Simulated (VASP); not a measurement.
A run of VASP 6.6.1:

File INCAR:

```
ALGO = Normal ; EDIFF = 1E-6
ENCUT = 520 ; GGA = PS
ISIF = 2 ; ISMEAR = 0
KPAR = 8 ; LASPH = T
LCHARG = F ; LREAL = F
LWAVE = F ; NELM = 60
PREC = Accurate ; SIGMA = 0.02
```

KPOINTS

```
k-points
0
Gamma
  4 4 4
```

Contents of POSCAR:

```
Ga2AsP
1.0
   -2.8004517700     -5.6009035400     -2.8004517700
   -5.6009035400      2.8004517700      2.8004517700
    0.0000000000      5.6009035400     -5.6009035400
Ga As P
8 4 4
Direct
    0.5000000000      0.2500000000      0.8750000000
    0.5000000000      0.2500000000      0.3750000000
    0.0000000000      0.0000000000      0.5000000000
    0.0000000000      0.0000000000      0.0000000000
    0.5000000000      0.7500000000      0.6250000000
    0.0000000000      0.5000000000      0.7500000000
    0.5000000000      0.7500000000      0.1250000000
    0.0000000000      0.5000000000      0.2500000000
    0.8750000000      0.3125000000      0.9687500000
    0.8750000000      0.3125000000      0.4687500000
    0.3750000000      0.0625000000      0.5937500000
    0.3750000000      0.0625000000      0.0937500000
    0.8750000000      0.8125000000      0.7187500000
    0.3750000000      0.5625000000      0.8437500000
    0.8750000000      0.8125000000      0.2187500000
    0.3750000000      0.5625000000      0.3437500000
```

File KPOINTS_OPT:

```
path XGY,LGZ,NGM,RG
10
line-mode
reciprocal
 0.0000000000  0.0000000000 -0.5000000000  X
 0.0000000000  0.0000000000  0.0000000000  G

 0.0000000000  0.0000000000  0.0000000000  G
 0.0000000000  0.5000000000  0.0000000000  Y

 0.0000000000  0.5000000000 -0.5000000000  L
 0.0000000000  0.0000000000  0.0000000000  G

 0.0000000000  0.0000000000  0.0000000000  G
 0.5000000000 -0.5000000000  0.0000000000  Z

 0.5000000000 -0.5000000000 -0.5000000000  N
 0.0000000000  0.0000000000  0.0000000000  G

 0.0000000000  0.0000000000  0.0000000000  G
 0.5000000000  0.0000000000  0.0000000000  M

 0.5000000000  0.0000000000 -0.5000000000  R
 0.0000000000  0.0000000000  0.0000000000  G
```

Potentials or basis: VASP PAW PBE potentials, release 64 (Ga_d, As, P).

The run is started by

```bash
$ cat potpaw_PBE.64/Ga_d/POTCAR potpaw_PBE.64/As/POTCAR potpaw_PBE.64/P/POTCAR > POTCAR
$ mpirun -np 8 vasp_std > vasp.out
```

Hardware: 8 MPI ranks on Intel(R) Xeon(R) Platinum 8488C (Sapphire Rapids) (shared host).

Task: Estimate the wall time of this run.

Result: Wall time 10 min on 8 MPI ranks on Intel(R) Xeon(R) Platinum 8488C (Sapphire Rapids), with other jobs on the host, peak memory 1.3 GiB a rank. Counts: scf iterations 39, k points 36.
